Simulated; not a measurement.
## Trial structures of TmZnS₃: starts and ends

Method: DFT PBE, scalar-relativistic, plane waves, PAW, and for the lanthanide a 4f-in-core norm-conserving potential. All cells share a 690 eV cutoff and Γ-centred k meshes spaced at most about 0.3 Å⁻¹ (about 0.25 or finer for metals, 2π included). No spin polarisation in the final relaxations.

Each guess was relaxed in cell and atoms at zero pressure, within the symmetry of its start. Temperature and zero-point effects are left out. Coordination counts S atoms around Tm and Zn (those within 1.25 times the shortest such distance or 1.15 times the sum of covalent radii, 1.27 where that leaves under three; the shortest distance is added where it exceeds 1.18 times the sum of covalent radii).

```tsv
guess	made from	start group	V start (Å³/atom)	end group	V end (Å³/atom)	coordination at the end	gap on mesh (eV)	E over the lowest end (meV/atom)
1	random cell	P6/mmm	21.6	?	?	?	?	?
2	random cell	P4/mmm	22.2	P4/mmm	21.3	Tm 6, Zn 8 from 2.9 Å	0	0
3	Cr3IrN type	P4/mmm	21.5	Pm-3m (cubic perovskite)	27.5	Tm 6, Zn 12 from 3.6 Å	0	429
4	Sc3AlC type	Pm-3m	23.9	Pm-3m (cubic perovskite)	20.0	Tm 12, Zn 6	0	148
```

Guess 1 as it starts:

```cif
data_structure
_symmetry_space_group_name_H-M 'P 1'
_symmetry_Int_Tables_number 1
_cell_length_a 4.9160
_cell_length_b 4.9160
_cell_length_c 5.1665
_cell_angle_alpha 90.000
_cell_angle_beta 90.000
_cell_angle_gamma 120.000
_cell_volume 108.13
loop_
_atom_site_label
_atom_site_type_symbol
_atom_site_fract_x
_atom_site_fract_y
_atom_site_fract_z
_atom_site_occupancy
Tm1 Tm 0.00000 0.00000 0.50000 1
Zn1 Zn 0.00000 0.00000 0.00000 1
S1 S 0.50000 0.00000 0.50000 1
S2 S 0.00000 0.50000 0.50000 1
S3 S 0.50000 0.50000 0.50000 1
```

Question: Fill in the missing row: what does this guess relax into, and where does it rank?

Answer: It ends in space group P6/mmm (No. 191), with a = 5.371 Å, c = 6.079 Å, 30.4 Å³/atom and no gap. It lies 0.39 eV/atom over the lowest end, above guess 4 and below guess 3. Counting S atoms around Tm and Zn, this end has Tm 6, Zn 12 from 4.1 Å and the lowest (guess 2) has Tm 6, Zn 8 from 2.9 Å.

```yaml
crystal:
  lattice:
    - [5.37057, 0.00000, 0.00000]
    - [-2.68528, 4.65105, 0.00000]
    - [0.00000, 0.00000, 6.07907]
  atoms:
    - { symbol: Tm, position: [0.00000, 0.00000, 0.50000] }
    - { symbol: Zn, position: [0.00000, 0.00000, 0.00000] }
    - { symbol: S, position: [0.50000, 0.00000, 0.50000] }
    - { symbol: S, position: [0.00000, 0.50000, 0.50000] }
    - { symbol: S, position: [0.50000, 0.50000, 0.50000] }
```

The zero of energy is the elements' standard structures at the same level; no fitted shifts are applied.

Question: Is the lowest end bound against the elements?

Answer: Yes: its formation energy is −0.68 eV/atom. A negative formation energy is needed for stability but isn't enough: competing phases decide.

In P4/mmm, Pm-3m at 20.0 Å³/atom, P6/mmm, Pm-3m at 27.5 Å³/atom an odd number of valence electrons (the lanthanide is held trivalent, its 4f shell in the core) allows no gap without spin; another valence of the lanthanide, a larger cell or a magnetic state could open one. A magnetic state wasn't ruled out in cells without spin, among them Pm-3m at 27.5 Å³/atom. The reference form of S is held partly by dispersion forces, which this level lacks. Cells relaxed within their symmetry can be saddle points. A lower structure may well exist outside this small set. Some structure types and database cells were kept out of the candidates from the start, so a known form may be missing.

The lanthanide is trivalent by construction, without f bands, f moments or other valences. The reference runs of the other elements, and any phases without the lanthanide, used 420 eV, which shifts energies against them by under 10 meV/atom. The lanthanide's reference is the lowest of its hcp, dhcp and fcc cells.

Cost: 4 of the runs behind this (PBE cell relaxation; inputs of 5 atoms) took 99 s to 4.2 min of wall time each, on one thread of Intel Xeon at 2.5 GHz (Skylake/Cascade Lake). Launch command: `dft run input.yaml --threads 1 --pin off --max-ram 2560MiB --backend cpu --events-out ev --progress --plain --runs-dir out`. The hosts were shared, and the program was a development build.
